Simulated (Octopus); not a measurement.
A run of Octopus 16.4 is set up as follows.

The input inp:

```
CalculationMode = gs
UnitsOutput = eV_Angstrom
PeriodicDimensions = 3
ExperimentalFeatures = yes
PseudopotentialSet = none
%Species
 "Pt" | species_pseudo | file | "Pt.upf"
 "Te" | species_pseudo | file | "Te.upf"
%
%LatticeParameters
 1*angstrom | 1*angstrom | 1*angstrom
%
%LatticeVectors
 3.95487585 | 0 | 0
 -1.97743793 | 3.42502296 | 0
 0 | 0 | 3.85976289
%
%ReducedCoordinates
 "Pt" | 0 | 0 | 0
 "Te" | 0.6666666667 | 0.3333333333 | 0.5
%
%Spacing
 0.12358987*angstrom | 0.12358987*angstrom | 0.12450848*angstrom
%
DerivativesOrder = 8
%KPointsGrid
 8 | 8 | 7
%
KPointsUseSymmetries = yes
XCFunctional = gga_x_pbe + gga_c_pbe
SmearingFunction = fermi_dirac
Smearing = 0.05*eV
ExtraStates = 8
Eigensolver = chebyshev_filter
ConvRelDens = 3e-7
MaximumIter = 120
```

Potentials or basis: PseudoDojo 0.4.1 standard (PBE).

The run is started by

```sh
$ OMP_NUM_THREADS=1 octopus > out.log
```

(1) Predict the band gap on the k mesh.

## Answers

(1) none (metal or under the smearing width).

The PBE single point behind this (2 atoms in its input) needed 10 min of wall time on one thread of Arm Neoverse V1. The host was shared with other jobs, which can slow a run.
